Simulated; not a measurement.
Level of theory: DFT PBE, scalar-relativistic, plane waves, PAW. All cells share a 420 eV cutoff and Γ-centred k meshes spaced at most about 0.3 Å⁻¹ (about 0.25 or finer for metals, 2π included). No spin polarisation.

Each guess is relaxed in cell and atoms at zero pressure, on a coarse mesh first where it starts far from rest and then on a converged one. The steps can't lower the symmetry of the start, but it can rise. Energies are static (0 K, no zero-point motion).

Two unrelaxed guesses for GeI:

A.

```
CELL_PARAMETERS angstrom
2.10250 1.21388 3.46406
-2.10250 1.21388 3.46406
0.00000 -2.42776 3.46406
ATOMIC_POSITIONS crystal
Ge 0.50000 0.50000 0.50000
I 0.00000 0.00000 0.00000
```

B.

```
CELL_PARAMETERS angstrom
4.49960 0.00000 0.00000
0.00000 4.49960 0.00000
0.00000 0.00000 3.63043
ATOMIC_POSITIONS crystal
Ge 0.00000 0.00000 0.00000
I 0.50000 0.50000 0.50000
```

Task: Which guess leads to the lower structure, and by how much?

Result: A ends lower, by 81 meV/atom. A: R-3m at 26.5 Å³/atom → R-3m at 29.5 Å³/atom; B: P4/mmm at 36.8 Å³/atom → Pm-3m (caesium chloride type) at 27.2 Å³/atom. Counting I atoms around Ge (those within 1.25 times the shortest such distance or 1.15 times the sum of covalent radii; the shortest distance is added where it is long for a bond), the end of A has Ge 6 from 3.2 Å and the end of B has Ge 8 from 3.3 Å. End of A. Conventional cell: a = 3.909 Å, c = 13.354 Å. Ge has 6 I at 3.17 Å and 6 Ge at 3.91 Å; around I lie 6 Ge at 3.17 Å and 6 I at 3.91 Å. End of B. Conventional cell: a = 3.791 Å. Ge is surrounded by 8 I at 3.28 Å and 6 Ge at 3.79 Å; around I lie 8 Ge at 3.28 Å and 6 I at 3.79 Å.

Ends held by symmetry can be saddle points. Neither end is the lowest form computed: that has space group Cmcm (No. 63) and lies 269 meV/atom below the better end. Even the lowest of the cells shown lies +0.29 eV/atom against the elements. Spin–orbit coupling, which can matter for I, is left out. In R-3m, Pm-3m an odd number of electrons in the primitive cell allows no gap without spin; a larger cell or a magnetic state could open one. Some candidate types were left out of the draw beforehand, so a known form may be missing.
